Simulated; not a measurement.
The elements of this relaxed trial crystal are hidden behind letters.

```
lattice vectors (Å)
   3.9256    0.0000    0.0000
  -1.9628    3.3997    0.0000
   0.0000    0.0000    7.8171
fractional positions
X 0.0000 0.0000 0.0000
Z 0.6667 0.3333 0.5477
Z 0.3333 0.6667 0.4523
Q 0.6667 0.3333 0.8254
Q 0.3333 0.6667 0.1746
```

Computed with an electronic-structure code, DFT PBE, scalar-relativistic, plane waves, PAW. Cutoff 420 eV, Γ-centred 12×12×4 mesh (5-atom cell), Gaussian smearing of 0.10 eV, no spin polarisation.

```
Space group                                : P-3m1 (No. 164)
Conventional cell                          : a = 3.926 Å, c = 7.817 Å
Volume per atom                            : 20.87 Å³
Density                                    : 3.02 g/cm³
Energy over the elements                   : −0.25 eV/atom
Gap on the 12×12×4 mesh of the 5-atom cell : 0 eV (a metal)
```

Energies are uncorrected and count from the elements' standard states at the same level.

Task: X is a p-block element of period 4, Z is a p-block element of period 3 and Q is a p-block element of period 3. Which elements are they?

Result: X = Ga, Z = Si, Q = S, so the formula is GaSi2S2. Density times volume gives a mean mass of 3.02 × 20.87/1.6605 = 38.0 u per atom, and this set has 38.0 u. Ga is surrounded by 6 S at 2.65 Å; Si is surrounded by 1 S at 2.17 Å and 3 Si at 2.39 Å; S is surrounded by 1 Si at 2.17 Å and 3 Ga at 2.65 Å. Swapping Si and S leaves the mass as it is, so only the distances can place them.

An odd number of electrons in the primitive cell allows no gap without spin; a larger cell or a magnetic state could open one. The cell is a metal run without spin; a magnetic state may lie lower. A later test with randomly moved atoms came back to the same energy, though modes that don't fit the test's cell weren't probed.

Run times: of two of the runs behind this (PBE cell relaxation; inputs of 5 atoms), the shorter took 10 s of wall time and the longer 46 s, on one thread of AMD EPYC 7R43 (Zen 3). Launch command: `dft run input.yaml --threads 1 --pin off --max-ram 2560MiB --backend cpu --events-out ev --progress --plain --runs-dir out`. The hosts were shared, and the program was a development build.
